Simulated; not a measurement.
H: settings compared

The input file (plane waves):

```yaml
crystal:
  lattice:
    - [3.79694697, -0.00138758, 0.00168592]
    - [-0.00138758, 3.79352407, 0.00437498]
    - [0.00168592, 0.00437498, 3.79138864]
  atoms:
    - { symbol: H, position: [0.01413, 0.003201, 0.999401] }
    - { symbol: H, position: [0.49768, 0.462912, 0.526847] }
    - { symbol: H, position: [0.998836, 0.517413, 0.253842] }
    - { symbol: H, position: [0.039898, 0.480149, 0.735163] }
    - { symbol: H, position: [0.209986, 0.02242, 0.49103] }
    - { symbol: H, position: [0.725781, 0.010584, 0.517335] }
    - { symbol: H, position: [0.527835, 0.743194, 0.994587] }
    - { symbol: H, position: [0.507987, 0.257981, 0.965916] }
kpoints:
  mp_grid: { grid: [5, 5, 5], shift: [0.0, 0.0, 0.0] }
magnetization:
  spin_polarized: false
scf:
  occupations: { method: gaussian, width: 0.1889 }
hamiltonian:
  pseudopotentials: { kind: paw }
  xc: r2scan
basis:
  ecutwfc: 500
output:
  forces: true
  stress: true
  eigenvalues: true
```

Launch command:

```bash
dft run input.yaml --threads 1 --pin off --max-ram 2560MiB --backend cpu --events-out ev --progress --plain --runs-dir out
```

Origin of the cell: a known structure type with other elements, at an estimated volume, so it need not be a known compound.

Output of this run (shortened):

```
SCF iter   1: F=—  HF=-113.158857 eV  Δρ=3.74e-3  dr2=7.30e-3  dr2_τ=3.28e-3
SCF iter   2: F=—  HF=-113.192174 eV  Δρ=1.85e-3  dr2=1.66e-3  dr2_τ=3.52e-5  defer=183
SCF iter   3: F=—  HF=-113.192495 eV  Δρ=6.17e-4  dr2=2.92e-4  dr2_τ=3.68e-6  defer=183
SCF iter   4: F=—  HF=-113.192461 eV  Δρ=2.15e-4  dr2=3.40e-5  dr2_τ=6.41e-7  defer=183
SCF iter   5: F=—  HF=-113.192475 eV  Δρ=8.80e-5  dr2=3.93e-6  dr2_τ=6.38e-8  defer=183
SCF iter   6: F=—  HF=-113.192479 eV  Δρ=4.17e-5  dr2=1.49e-6  dr2_τ=8.74e-9  defer=183
SCF iter   7: F=-113.192479 eV  HF=-113.192479 eV  Δρ=8.64e-6  dr2=3.12e-8  dr2_τ=6.51e-10
SCF 1 converged in 7 iterations: F = -113.192479 eV  dr2 = 3.12e-8
SCF converged after 7 iterations
Free energy (F): -113.192479 eV
Harris-Foulkes:  -113.192479 eV  (|F-HF|=2.99e-8)
Internal energy: -113.154737 eV  (E = F + TS)
E sigma→0 (E₀):  -113.173608 eV
Entropy (-TS):   -0.037742 eV (-4.718 meV/atom)
Fermi energy:    -1.730358 eV
--- Per-component energies (eV) ---
  E_band       = -41.761812
  E_kinetic    = 76.654932
  E_local      = -55.974127  (includes V_loc(G=0)·N_el)
  E_nonlocal   = 7.825994
  E_hartree    = 4.890402
  E_xc         = -57.481491
  E_vxc        = -81.802329  (∫ρ·V_xc dr)
  E_paw        = -2.195743  (= ΣΔE_a)
  E_vpaw       = -2.909581  (= ΣTr[D̂ρ^β])
  E_aug_tail   = -0.002163  (compensation charges beyond the density's cutoff)
  E_vtau       = 4.665059  (kinetic-family band-sum trace: ∫τ·v_τ [+ j·A + Jᵃ·Aᵃ] dr)
  E_ewald      = -86.872542
  E_smearing   = -0.037742  (= −TS)
  Σ components = -113.192479   (vs F -113.192479, Δ=0.00e0)
--- Forces (eV/Å), atoms counted from 1 ---
  atom   1  H      0.138196     0.112484    -0.046203
  atom   2  H     -0.123396    -0.551883     0.517726
  atom   3  H      0.007986    -0.040368     0.311356
  atom   4  H      0.255989    -0.083586    -0.452705
  atom   5  H     -0.402856     0.096871    -0.052100
  atom   6  H     -0.033856     0.331132     0.162104
  atom   7  H      0.081257    -0.242663    -0.158426
  atom   8  H      0.076688     0.378009    -0.281747
  max |Σ_I F_I| component: 7.49e-6 eV/Å
--- Stress (GPa, compression-positive) ---
      -21.089481       0.330145       0.668526
        0.330145     -22.186782       1.100106
        0.668526       1.100106     -23.633337
  P = ⅓ Tr σ = -22.3032 GPa (-223.032 kbar)
```

The same input was run again with these changes:

1. `scf.n_extra_bands` default → 32; `scf.initial_density.chi_scale` default → 0.0; `hamiltonian.xc` r2scan → revpbe
2. `magnetization` { spin_polarized: false } → { spin_polarized: true } (starts: ferro); `basis.ecutrho_ratio` default → 8; `scf.lower_state_search` default → light; typed moments: H1 1, H2 1, H3 2, H4 2, H5 1, H6 3, H7 3, H8 3
3. `kpoints.mp_grid.grid` [5, 5, 5] → [2, 2, 2]
4. `magnetization` { spin_polarized: false } → { spin_polarized: true } (starts: ferro); `accuracy` default → medium; typed moments: H1 3, H2 2, H3 1, H4 3, H5 1, H6 2, H7 2, H8 3

```tsv
run	end	SCF iterations	P (GPa)	max force component (eV/Å)	moment (μB)	ΔE(σ→0) (meV/atom)
base	converged	7	-22.30	0.552	–	0
1	converged	6	-20.98	0.466	–	–
2	converged	35	-22.29	0.553	0.08	-0.06
3	converged	7	-23.57	0.463	–	-71.99
4	converged	34	-22.29	0.553	0.08	-0.06
```

Energies are compared only where functional, datasets, charge and starting cell are the same.

Not properties of the system: run 3 (too coarse or loose: `kpoints.mp_grid.grid` = [2, 2, 2]).

Caveats of the base run: the k mesh is coarse if the cell is a metal; wide smearing.

Run 1: forces of this functional can be a tenth off on datasets made under PBE.
Run 2: a starting moment was lost.
Run 4: a starting moment was lost.

The base run took 4.2 s on 1 thread of Intel(R) Xeon(R) 6975P-C (Granite Rapids), on a shared host, peak memory 0.4 GiB, from the program's own first density.
